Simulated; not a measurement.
**Dielectric response of LiF (110) films**

Aim: the electronic and static ε of rocksalt LiF (110) from films of several thicknesses in a field.

Method: plane-wave DFT, PBE, built-in PAW, in the first sound run; inputs show where later runs differ.

## Step 1: The structure

The cell holds 10 atoms: 5 Li and 5 F. Cell: a = 2.850 Å, b = 4.030 Å, c = 23.699 Å, α = 90.0°, β = 90.0°, γ = 90.0°. It derives from LiF (rocksalt LiF). Vacuum lies along c.

## Step 2: Relaxing the film, 10 atoms, units 5

The structure is relaxed first, because levels and dipoles at a surface follow the positions of the outer atoms.

input.yaml reads:

```yaml
crystal:
  lattice:
    - [2.84964033, 0.0, 0.0]
    - [0.0, 4.03, 0.0]
    - [0.0, 0.0, 23.6992806564]
  atoms:
    - { symbol: Li, position: [0.5, 0.5, 0.3797583619] }
    - { symbol: F, position: [0.5, 0.0, 0.3797583619] }
    - { symbol: Li, position: [0.0, 0.0, 0.4398791809] }
    - { symbol: F, position: [0.0, 0.5, 0.4398791809] }
    - { symbol: Li, position: [0.5, 0.5, 0.5] }
    - { symbol: F, position: [0.5, 0.0, 0.5] }
    - { symbol: Li, position: [0.0, 0.0, 0.5601208191] }
    - { symbol: F, position: [0.0, 0.5, 0.5601208191] }
    - { symbol: Li, position: [0.5, 0.5, 0.6202416381] }
    - { symbol: F, position: [0.5, 0.0, 0.6202416381] }
kpoints:
  mp_grid: { grid: [10, 6, 1] }
hamiltonian:
  xc: pbe
scf:
  occupations: { method: fixed }
  convergence: { dr2_threshold: 1.0e-09 }
efield:
  axis: 3
  dipole_correction: true
  ramp_position: 0.97
  ramp_width: 0.06
relax:
  f_tol: 0.003
  max_steps: 100
output:
  write_potential: true
  write_density: true
  volumetric_format: npy
```

Run with:

```
$ dft run input.yaml --threads 4 --pin off --max-ram 16384MiB --backend cpu --events-out ev --progress --plain --runs-dir out
```

Numbers of over 12 decimals in the logs are rounded to 6 here.

Output:

```text
Engine: dft, aarch64-unknown-linux-gnu
Pseudopotentials: kind: paw
Pseudopotential: Li, paw, valence charge 3, recommended cutoff 420 eV (normal), Li.paw
Pseudopotential: F, paw, valence charge 7, recommended cutoff 420 eV (normal), F.paw
Functional definition: PBE
  parameter kappa = 0.804
  parameter beta = 0.066725
  exchange = pbe_x(kappa = kappa, mu = beta*pi^2/3)
  correlation = pbe_c(beta = beta)
Crystal: 10 atoms, lattice volume = 272.164 Å³
Basis set: ecut = 420 eV, 5335 PW (Γ), exchange–correlation on 40×54×320 points (8 copies of the dense FFT grid, shifted against one another)
Bands: 35, of which v1, the nominal top of the filled ones, is band 25 counted from 1 (24 counted from 0)
Symmetry: 4 space group operations
k-points: 24 of 60
Non-local potential: Li, projectors of the file, l = 0: 3, l = 1: 2, l = 2: 1
Non-local potential: F, projectors of the file, l = 0: 2, l = 1: 2, l = 2: 1
PAW form: soft (Blöchl's): semilocal exchange-correlation on the pseudo side does not see the compensation charge
PAW one-centre angular grid: Li, 110 points (default); XC on 64 Gauss nodes
PAW one-centre angular grid: F, 110 points (default); XC on 64 Gauss nodes
Initial density: superposition of atomic densities (neutral atoms: chi_scale 0, normalization atom), corrected by the library's trained network
Initial wavefunctions: pseudopotential atomic-orbital guess
Functional: x = pbe(κ = 0.804, μ = 0.219515), c = pbe(β = 0.066725)
SCF iter   1: F=—  HF=-5079.621807 eV  |F-HF|=—  |Δ(HF+E_count)|=         —  Δρ=9.41e-4  dr2=1.98e-3  ethr=1.77e-3  p=0.000 e·Å  D=1.53e-14 V/Å  ΔV_dip=-0.00 eV  dr2_dipole=7.95e-10  V_vac-E_F(+/−)=6.44/6.44 eV  ⟨swp⟩=5.1  Hψ=3165  notcnv=0  defer=175
efield: sawtooth ramp at fractional position 0.9700 (set: `efield.ramp_position`, or a place that a band, a saddle search or an elastic batch's reference lends), width 0.0600; the density the first Hamiltonian is built on has a dipole p = 0.000 e·Å; the dipole correction subtracts the counter field D = 1.53e-14 V/Å, which shifts the + side's vacuum level by -0.00 eV against the − side's; the planar-averaged density in the ramp window peaks in size at 7.4e-7 e/Å³
preconditioner: auto → Resta (q_TF=auto, 2.057 Å⁻¹)  ε∞=1.8  [insulator: Δε(μ)=5.409 eV  Ē_g=15.875 eV  n_scr=36 (ndim 8)  ℏωp=14.2 eV  f_vac=0.659  ε∞_Penn≈1.8  vacuum switching on, ρ_ref=1.8e-2 e/Å³]
SCF iter   2: F=—  HF=-5079.624527 eV  |F-HF|=—  |Δ(HF+E_count)|=   2.72e-3  Δρ=5.71e-4  dr2=4.44e-4  ethr=3.95e-6  p=0.000 e·Å  D=9.58e-6 V/Å  ΔV_dip=-0.00 eV  dr2_dipole=2.36e-10  V_vac-E_F(+/−)=6.45/6.45 eV  ⟨swp⟩=3.7  Hψ=1712  notcnv=0  defer=192
density mixer auto → msr1: gapped (density of states about μ 0.00 of a free-electron gas's, 36 screened modes)
SCF iter   3: F=—  HF=-5079.624881 eV  |F-HF|=—  |Δ(HF+E_count)|=   3.53e-4  Δρ=2.02e-4  dr2=9.54e-5  ethr=8.87e-7  p=0.000 e·Å  D=5.14e-6 V/Å  ΔV_dip=-0.00 eV  dr2_dipole=6.47e-11  V_vac-E_F(+/−)=6.46/6.46 eV  ⟨swp⟩=2.8  Hψ=1335  notcnv=0  defer=192
SCF iter   4: F=—  HF=-5079.625002 eV  |F-HF|=—  |Δ(HF+E_count)|=   1.22e-4  Δρ=9.56e-5  dr2=2.04e-5  ethr=1.91e-7  p=-0.000 e·Å  D=-2.11e-6 V/Å  ΔV_dip=0.00 eV  dr2_dipole=1.28e-11  V_vac-E_F(+/−)=6.46/6.46 eV  ⟨swp⟩=2.8  Hψ=1195  notcnv=0  defer=192
SCF iter   5: F=—  HF=-5079.625032 eV  |F-HF|=—  |Δ(HF+E_count)|=   2.93e-5  Δρ=2.82e-5  dr2=1.50e-6  ethr=4.08e-8  p=-0.000 e·Å  D=-2.30e-6 V/Å  ΔV_dip=0.00 eV  dr2_dipole=1.25e-11  V_vac-E_F(+/−)=6.46/6.46 eV  ⟨swp⟩=2.2  Hψ=1168  notcnv=0  defer=192
SCF iter   6: F=—  HF=-5079.625048 eV  |F-HF|=—  |Δ(HF+E_count)|=   1.60e-5  Δρ=7.37e-6  dr2=9.75e-8  ethr=3.00e-9  p=-0.000 e·Å  D=-1.34e-6 V/Å  ΔV_dip=0.00 eV  dr2_dipole=3.80e-12  V_vac-E_F(+/−)=6.46/6.46 eV  ⟨swp⟩=2.0  Hψ=1240  notcnv=0  defer=192
SCF iter   7: F=—  HF=-5079.625048 eV  |F-HF|=—  |Δ(HF+E_count)|=   6.75e-8  Δρ=4.58e-6  dr2=3.28e-8  ethr=1.95e-10  p=-0.000 e·Å  D=-2.08e-7 V/Å  ΔV_dip=0.00 eV  dr2_dipole=2.91e-14  V_vac-E_F(+/−)=6.46/6.46 eV  ⟨swp⟩=2.0  Hψ=1215  notcnv=0  defer=192
SCF iter   8: F=-5079.625048 eV  HF=-5079.625048 eV  |F-HF|=3.76e-10  |Δ(HF+E_count)|=   7.33e-9  Δρ=7.54e-7  dr2=7.99e-10  ethr=2.00e-12  p=-0.000 e·Å  D=-1.81e-8 V/Å  ΔV_dip=0.00 eV  dr2_dipole=5.06e-16  V_vac-E_F(+/−)=6.46/6.46 eV  ⟨swp⟩=6.8  Hψ=4905  notcnv=0
SCF 1 converged in 8 iterations: F = -5079.625048 eV  dr2 = 7.99e-10
  greatest PAW one-centre occupation: 1.000 electrons in one spin orbital (limit 2), on the Li atom at site 6 (counted from 0), in its partial waves of l = 0
relax step   1: F+E_penalty+E_count = -5079.62504761 eV  Δ(F+E_penalty+E_count) = +0.000e0 eV  max|allowed force component| = 6.552e-1 eV/Å  Δτ_max = 0.0000 Å  (8 SCF iters, accepted)
Initial density: handed on by an earlier stage of this run
Initial wavefunctions: those handed on with the density
iter 1 solved again at ethr=2.83e-5 eV; its pass at ethr=3.10e-3 eV (dr2=1.41e-2 eV) is discarded
SCF iter   1: F=—  HF=-5079.702074 eV  |F-HF|=—  |Δ(HF+E_count)|=         —  Δρ=1.16e-3  dr2=1.42e-2  ethr=2.83e-5  p=-0.000 e·Å  D=-1.81e-8 V/Å  ΔV_dip=0.00 eV  dr2_dipole=1.05e-14  V_vac-E_F(+/−)=6.51/6.51 eV  ⟨swp⟩=2.0  Hψ=2915  notcnv=0  defer=185
efield: sawtooth ramp at fractional position 0.9700 (set: `efield.ramp_position`, or a place that a band, a saddle search or an elastic batch's reference lends), width 0.0600; the density the first Hamiltonian is built on has a dipole p = -0.000 e·Å; the dipole correction subtracts the counter field D = -1.81e-8 V/Å, which shifts the + side's vacuum level by +0.00 eV against the − side's; the planar-averaged density in the ramp window peaks in size at 7.3e-7 e/Å³
preconditioner: auto → Resta (q_TF=auto, 2.057 Å⁻¹)  ε∞=1.8  [insulator: Δε(μ)=5.847 eV  Ē_g=16.110 eV  n_scr=36 (ndim 8)  ℏωp=14.2 eV  f_vac=0.660  ε∞_Penn≈1.8  vacuum switching on, ρ_ref=1.9e-2 e/Å³]
SCF iter   2: F=—  HF=-5079.699878 eV  |F-HF|=—  |Δ(HF+E_count)|=   2.20e-3  Δρ=5.03e-4  dr2=2.46e-3  ethr=2.83e-5  p=0.000 e·Å  D=1.94e-8 V/Å  ΔV_dip=-0.00 eV  dr2_dipole=1.77e-14  V_vac-E_F(+/−)=6.68/6.68 eV  ⟨swp⟩=3.1  Hψ=1036  notcnv=0  defer=192  κ⁻¹=1.0e0(r=1)
density mixer auto → broyden: gapped, where msr1 would fit the directions that read negative (density of states about μ 0.00 of a free-electron gas's, 36 screened modes)
SCF iter   3: F=—  HF=-5079.700100 eV  |F-HF|=—  |Δ(HF+E_count)|=   2.21e-4  Δρ=2.14e-4  dr2=1.43e-4  ethr=4.92e-6  p=-0.000 e·Å  D=-4.94e-8 V/Å  ΔV_dip=0.00 eV  dr2_dipole=4.14e-15  V_vac-E_F(+/−)=6.82/6.82 eV  ⟨swp⟩=3.9  Hψ=1215  notcnv=0  defer=192  κ⁻¹=7.4e-2(r=2)
[...]
SCF iter   7: F=—  HF=-5079.760158 eV  |F-HF|=—  |Δ(HF+E_count)|=   1.39e-7  Δρ=1.80e-6  dr2=5.09e-9  ethr=2.83e-10  p=0.000 e·Å  D=5.29e-8 V/Å  ΔV_dip=-0.00 eV  dr2_dipole=4.48e-15  V_vac-E_F(+/−)=7.14/7.14 eV  ⟨swp⟩=2.0  Hψ=1108  notcnv=0  defer=189  κ⁻¹=1.5e-6(r=6)
SCF iter   8: F=-5079.760158 eV  HF=-5079.760158 eV  |F-HF|=1.16e-9  |Δ(HF+E_count)|=   4.98e-9  Δρ=7.55e-7  dr2=6.97e-10  ethr=2.00e-12  p=0.000 e·Å  D=3.32e-8 V/Å  ΔV_dip=-0.00 eV  dr2_dipole=1.91e-14  V_vac-E_F(+/−)=7.14/7.14 eV  ⟨swp⟩=7.6  Hψ=4216  notcnv=0
SCF 3 converged in 8 iterations: F = -5079.760158 eV  dr2 = 6.97e-10
  greatest PAW one-centre occupation: 1.000 electrons in one spin orbital (limit 2), on the Li atom at site 0 (counted from 0), in its partial waves of l = 0
relax step   3: F+E_penalty+E_count = -5079.76015773 eV  Δ(F+E_penalty+E_count) = -6.002e-2 eV  max|allowed force component| = 1.181e-1 eV/Å  Δτ_max = 0.0737 Å  (8 SCF iters, accepted)
[...]
relax step   4: F+E_penalty+E_count = -5079.76520853 eV  Δ(F+E_penalty+E_count) = -5.051e-3 eV  max|allowed force component| = 4.091e-3 eV/Å  Δτ_max = 0.0297 Å  (7 SCF iters, accepted)
SCF iter   1: F=—  HF=-5079.765204 eV  |F-HF|=—  |Δ(HF+E_count)|=         —  Δρ=6.43e-5  dr2=1.53e-5  ethr=3.48e-7  p=-0.000 e·Å  D=-5.53e-8 V/Å  ΔV_dip=0.00 eV  dr2_dipole=1.06e-14  V_vac-E_F(+/−)=7.14/7.14 eV  ⟨swp⟩=2.0  Hψ=1626  notcnv=0  defer=192
efield: sawtooth ramp at fractional position 0.9700 (set: `efield.ramp_position`, or a place that a band, a saddle search or an elastic batch's reference lends), width 0.0600; the density the first Hamiltonian is built on has a dipole p = -0.000 e·Å; the dipole correction subtracts the counter field D = -5.53e-8 V/Å, which shifts the + side's vacuum level by +0.00 eV against the − side's; the planar-averaged density in the ramp window peaks in size at 1.9e-6 e/Å³
preconditioner: auto → Resta (q_TF=auto, 2.057 Å⁻¹)  ε∞=1.8  [insulator: Δε(μ)=6.060 eV  Ē_g=16.420 eV  n_scr=36 (ndim 8)  ℏωp=14.2 eV  f_vac=0.663  ε∞_Penn≈1.8  vacuum switching on, ρ_ref=2.0e-2 e/Å³]
SCF iter   2: F=—  HF=-5079.765202 eV  |F-HF|=—  |Δ(HF+E_count)|=   1.79e-6  Δρ=2.86e-5  dr2=2.56e-6  ethr=3.06e-8  p=-0.000 e·Å  D=-1.78e-8 V/Å  ΔV_dip=0.00 eV  dr2_dipole=9.30e-18  V_vac-E_F(+/−)=7.14/7.14 eV  ⟨swp⟩=2.0  Hψ=1179  notcnv=0  defer=112  κ⁻¹=1.0e0(r=1)
density mixer auto → broyden: gapped, where msr1 would fit the directions that read negative (density of states about μ 0.00 of a free-electron gas's, 36 screened modes)
SCF iter   3: F=—  HF=-5079.765216 eV  |F-HF|=—  |Δ(HF+E_count)|=   1.45e-5  Δρ=7.48e-6  dr2=8.20e-8  ethr=5.12e-9  p=-0.000 e·Å  D=-1.60e-8 V/Å  ΔV_dip=0.00 eV  dr2_dipole=4.48e-16  V_vac-E_F(+/−)=7.14/7.14 eV  ⟨swp⟩=2.0  Hψ=1067  notcnv=0  defer=94  κ⁻¹=2.7e-2(r=2)
SCF iter   4: F=—  HF=-5079.765216 eV  |F-HF|=—  |Δ(HF+E_count)|=   1.20e-8  Δρ=3.14e-6  dr2=1.54e-8  ethr=1.64e-10  p=-0.000 e·Å  D=-2.39e-8 V/Å  ΔV_dip=0.00 eV  dr2_dipole=7.41e-16  V_vac-E_F(+/−)=7.14/7.14 eV  ⟨swp⟩=2.0  Hψ=1093  notcnv=0  defer=94  κ⁻¹=4.2e-3(r=3)
SCF iter   5: F=-5079.765216 eV  HF=-5079.765216 eV  |F-HF|=1.72e-10  |Δ(HF+E_count)|=   5.00e-9  Δρ=5.58e-7  dr2=3.27e-10  ethr=2.00e-12  p=-0.000 e·Å  D=-1.22e-8 V/Å  ΔV_dip=0.00 eV  dr2_dipole=2.13e-14  V_vac-E_F(+/−)=7.14/7.14 eV  ⟨swp⟩=5.9  Hψ=4445  notcnv=0
SCF 5 converged in 5 iterations: F = -5079.765216 eV  dr2 = 3.27e-10
relax step   5: F+E_penalty+E_count = -5079.76521637 eV  Δ(F+E_penalty+E_count) = -7.836e-6 eV  max|allowed force component| = 6.204e-4 eV/Å  Δτ_max = 0.0017 Å  (5 SCF iters, accepted)
NSCF: frozen V_eff on 24 k-points
the band table was solved once a step of the walk had ended and its energy, with any forces and stress, was formed, with the checks that follow a solve (5541 applications of the Hamiltonian). They found nothing against the state; the energy, forces and stress were not computed again (output.eigenvalues in the input reference)
WARN: The output density's exchange-correlation potential varies sharply where the density is thin. Do not read a vacuum level from v_tot or v_xc, or from such a field of the output density. On a cell that repeats whose density bears no net charge and no dipole along the vacuum's axis use v_es (v_loc + v_h of the components); under efield.dipole_correction with no amplitude use v_es + v_field, which holds any externa [...]
SCF converged after 5 iterations
Stability not checked: this state was not tested for a lower state beside it, because the mixer in use, unlike msr1, does not test its closes by its own steps (another_mixer; see scf.mixing.algorithm and scf.lower_state_search)
Free energy (F): -5079.765216 eV
Harris-Foulkes:  -5079.765216 eV  (|F-HF|=1.72e-10)
Internal energy: -5079.765216 eV  (E = F + TS)
E sigma→0 (E₀):  -5079.765216 eV
Fermi energy:    -4.468781 eV
Dipole field:    D = 0.000000 V/Å  (p = 0.000000 e·Å, saw-weighted, corrected)
Work function:   Φ+ = 7.1430 eV   Φ− = 7.1431 eV
Levels:          The Fermi level and band energies are counted from a zero that moves with the ramp; work functions are not
--- Per-component energies (eV) ---
  E_band       = -890.344130
  E_kinetic    = 1150.184328
  E_local      = -41746.041290  (includes V_loc(G=0)·N_el)
  E_nonlocal   = 201.592336
  E_hartree    = 20243.156345
  E_xc         = -458.149210
  E_vxc        = -587.564853  (∫ρ·V_xc dr)
  E_paw        = -1108.593771  (= ΣΔE_a)
  E_vpaw       = -394.838746  (= ΣTr[D̂ρ^β])
  E_aug_tail   = 0.010659  (compensation charges beyond the density's cutoff)
  E_efield     = 0.000000  (sawtooth field / dipole correction)
  E_vefield    = 0.000000  (∫n·V_field dr)
  E_ewald      = 16638.075386
  E_smearing   = -0.000000  (= −TS)
  E_closure    = -0.000000  (closes the sum)
  Σ components = -5079.765216   (vs F -5079.765216, Δ=0.00e0)
--- Forces (eV/Å), atoms counted from 1 ---
  atom   1  Li     0.00000000     0.00000000    -0.00038861
  atom   2  F      0.00000000     0.00000000    -0.00062037
  atom   3  Li     0.00000000     0.00000000    -0.00002537
  atom   4  F      0.00000000     0.00000000     0.00010522
  atom   5  Li     0.00000000     0.00000000    -0.00000003
  atom   6  F      0.00000000     0.00000000     0.00000008
  atom   7  Li     0.00000000     0.00000000     0.00002535
  atom   8  F      0.00000000     0.00000000    -0.00010514
  atom   9  Li     0.00000000     0.00000000     0.00038882
  atom  10  F      0.00000000     0.00000000     0.00062039
  max |Σ_I F_I| component: 3.35e-7 eV/Å
--- Band table (eV; the first three rows and the last of 24) ---
  k-point 0: bands = [... 21 lower, -5.0634, -5.0621, -4.4697, -4.4688, 1.5845, 1.6302, 2.7985, 3.3450, ... 6 higher]
  k-point 1: bands = [... 21 lower, -5.0847, -5.0557, -4.4794, -4.4768, 1.8273, 1.8599, 3.0551, 3.5925, ... 6 higher]
  k-point 2: bands = [... 21 lower, -5.1382, -5.0631, -4.5017, -4.4891, 2.5077, 2.5229, 3.8143, 4.3104, ... 6 higher]
  k-point 23: bands = [... 21 lower, -5.2951, -5.2720, -5.2625, -4.8233, 4.7578, 5.3113, 6.3278, 7.4515, ... 6 higher]
--- Relaxed structure (5 steps of the walk, 5 accepted, 0 SCFs on fresh bases) ---
  F+E_penalty+E_count = -5079.76521637 eV   max|allowed force component| = 6.204e-4 eV/Å
  atoms:
    - { symbol: Li, position: [0.5, 0.500000, 0.385299] }
    - { symbol: F, position: [0.5, 0.0, 0.379777] }
    - { symbol: Li, position: [0.0, 0.0, 0.435432] }
    - { symbol: F, position: [0.0, 0.500000, 0.437999] }
    - { symbol: Li, position: [0.5, 0.500000, 0.500000] }
    - { symbol: F, position: [0.5, 0.0, 0.500000] }
    - { symbol: Li, position: [0.0, 0.0, 0.564568] }
    - { symbol: F, position: [0.0, 0.500000, 0.562001] }
    - { symbol: Li, position: [0.5, 0.500000, 0.614701] }
    - { symbol: F, position: [0.5, 0.0, 0.620223] }
```

Elapsed: 20 s, on 4 threads of Arm Neoverse V1, shared host; peak memory 0.59 GiB.

Relaxation path:

```
step  energy less that of the first step (eV)  largest force component (eV/Å)
   1                                   0.0000                          0.6552
   2                                  -0.0751                          0.3351
   3                                  -0.1351                          0.1181
   4                                  -0.1402                          0.0041
   5                                  -0.1402                          0.0006
```

Forces are held to the 4 operations that the run works with; a distortion that breaks them can't arise in this run.

The atoms that moved most (Å):

```
atom     dx     dy      dz  length
 Li1  0.000  0.000   0.131   0.131
 Li9  0.000  0.000  -0.131   0.131
 Li7  0.000  0.000   0.105   0.105
 Li3  0.000  0.000  -0.105   0.105
  F4  0.000  0.000  -0.045   0.045
  F8  0.000  0.000   0.045   0.045
```

The relaxed structure:

```cif
data_structure
_symmetry_space_group_name_H-M 'P 1'
_symmetry_Int_Tables_number 1
_cell_length_a 2.8496
_cell_length_b 4.0300
_cell_length_c 23.6993
_cell_angle_alpha 90.000
_cell_angle_beta 90.000
_cell_angle_gamma 90.000
_cell_volume 272.16
loop_
_atom_site_label
_atom_site_type_symbol
_atom_site_fract_x
_atom_site_fract_y
_atom_site_fract_z
_atom_site_occupancy
Li1 Li 0.50000 0.50000 0.38530 1
F2 F 0.50000 0.00000 0.37978 1
Li3 Li 0.00000 0.00000 0.43543 1
F4 F 0.00000 0.50000 0.43800 1
Li5 Li 0.50000 0.50000 0.50000 1
F6 F 0.50000 0.00000 0.50000 1
Li7 Li 0.00000 0.00000 0.56457 1
F8 F 0.00000 0.50000 0.56200 1
Li9 Li 0.50000 0.50000 0.61470 1
F10 F 0.50000 0.00000 0.62022 1
```

This step gave:

```
gap on the k-mesh             : 6.053 eV
dipole along the normal       : 2.35e-7 e·Å
ionisation energy, upper face : 7.143 eV
electron affinity, upper face : 1.090 eV
```

Running mean over 1.425 Å of the planar mean; the ramp of the sawtooth is left out. Electron's electrostatic potential energy less the highest filled level against z:

```
z (Å)  electron's electrostatic potential energy less the highest filled level (eV)
  3.0                                                                          7.14
  3.5                                                                          7.14
  4.0                                                                          7.14
  4.5                                                                          7.14
  5.0                                                                          7.14
  5.5                                                                          7.14
  6.0                                                                          7.14
  6.5                                                                          7.13
  7.0                                                                          7.10
  7.5                                                                          6.92
  8.0                                                                          5.68
  8.5                                                                          2.50
  9.0                                                                         0.301
  9.5                                                                        -0.659
 10.0                                                                        -0.681
 10.5                                                                       -0.0510
 11.0                                                                         0.407
 11.5                                                                         0.327
 12.0                                                                         0.214
 12.5                                                                         0.439
 13.0                                                                         0.171
 13.5                                                                        -0.437
 14.0                                                                        -0.807
 14.5                                                                        -0.142
 15.0                                                                          1.35
 15.5                                                                          4.51
 16.0                                                                          6.70
 16.5                                                                          7.06
 17.0                                                                          7.13
 17.5                                                                          7.14
 18.0                                                                          7.14
 18.5                                                                          7.14
 19.0                                                                          7.14
 19.5                                                                          7.14
 20.0                                                                          7.14
 20.5                                                                          7.14
```

The relaxation took 5 steps and lowered the energy by 0.14 eV; the largest force on the free atoms ends at 6.2e-4 eV/Å.

The gap is 6.05 eV, with the valence edge 7.14 eV and the conduction edge 1.09 eV under the upper vacuum level.

(Part 1 of 7 ends here.)

[Logs are printed without paths, hosts, clocks, repeated set-up lines and the standing remarks that a program may print on its own settings, such as how far it seeks lower states.]

[Hosts, paths, dates, database ids (printed as entryN), source tags and the programs' standing remarks are cut or masked in the printed files.]

[Maps of the electrostatic potential energy from the program leave out the sawtooth potential of an applied field or a dipole correction, so their vacuum need not be flat; planar profiles and work functions include it.]
